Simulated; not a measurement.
**Kick test of a cell of B2N**

It was reached by relaxing an invented guess, and it needn't be the stable form of this composition.

All numbers below come from an electronic-structure code, DFT PBE, scalar-relativistic, plane waves, PAW. Settings: cutoff 420 eV, Γ-centred mesh 10×12×12 on the computed 6-atom cell, Gaussian smearing of 0.10 eV; no spin polarisation.

The cell below (6 atoms, space group Amm2 (No. 38)) is relaxed within its symmetry.

```
B N
1.0
     3.47186    0.00000    0.00000
     0.00000    1.24143    7.21694
     0.00000   -1.24143    7.21694
B N
4 2
Direct
  0.00000 0.45010 0.45010
  0.00000 0.10053 0.10053
  0.00000 0.79771 0.79771
  0.00000 0.68084 0.68084
  0.00000 0.35009 0.35009
  0.00000 0.00183 0.00183
```

For the test a repeat of it with 12 atoms (edges 2.48, 6.94, 7.32 Å) was strained at random (σ = 1.5 % a component), the atoms were moved at random (σ = 0.15 Å), and all was relaxed again on a coarse 8×4×8 mesh (in the run’s order of axes) with 0.20 eV smearing, with no symmetry imposed.

Weakly bound directions are ill-defined at this level, which has no dispersion term.

**Question.** Is the structure stable against such a distortion?

**Answer.** It doesn't return. The energy falls by 76 meV/atom on that mesh, the volume changes by 4.8 %, and the end has space group P1 (No. 1) at a loose tolerance. Relaxed again on a 12×6×4 mesh with 0.10 eV smearing, the new structure lies 69 meV/atom below the first (mesh in the axes of the run's cell; the cell below is made exact in the group named). Space group P1 (No. 1), triclinic, a = 2.484 Å, b = 7.128 Å, c = 7.753 Å, α = 95.4°, β = 93.0°, γ = 100.0°. B on its first site has 3 N at 1.43–1.45 Å; around B on its second site lie 3 N at 1.44–1.45 Å; B on its third site is surrounded by 1 N at 1.41 Å and 2 B at 1.75 Å; N on its first site has 3 B at 1.43–1.46 Å; 8 more sites not described.

```yaml
crystal:
  lattice:
    - [2.48354, 0.00000, 0.00000]
    - [1.24190, 7.01928, 0.00000]
    - [0.40995, 0.80814, 7.70024]
  atoms:
    - { symbol: B, position: [0.53005, 0.86509, 0.97845] }
    - { symbol: B, position: [0.56991, 0.93500, 0.52170] }
    - { symbol: B, position: [0.88398, 0.17345, 0.92887] }
    - { symbol: B, position: [0.91352, 0.23237, 0.56878] }
    - { symbol: B, position: [0.18825, 0.55984, 0.94498] }
    - { symbol: B, position: [0.22048, 0.62201, 0.55713] }
    - { symbol: B, position: [0.30910, 0.34282, 0.86943] }
    - { symbol: B, position: [0.32615, 0.38689, 0.62974] }
    - { symbol: N, position: [0.63317, 0.66204, 0.96893] }
    - { symbol: N, position: [0.67076, 0.72967, 0.53225] }
    - { symbol: N, position: [0.97648, 0.97324, 0.97523] }
    - { symbol: N, position: [0.01595, 0.04199, 0.52452] }
```

Wall-clock times, where recorded: PBE single point (12 atoms), 11 s; PBE cell relaxation (3 runs, 6 to 12 atoms), 44 s to 9.8 min each. They ran on one thread of AMD EPYC 9R45 (Zen 5). Launch command: `dft run input.yaml --threads 1 --pin off --max-ram 2560MiB --backend cpu --events-out ev --progress --plain --runs-dir out`. Each time covers all that its run computed. The hosts were shared, so the times are rough. The program was a development build.
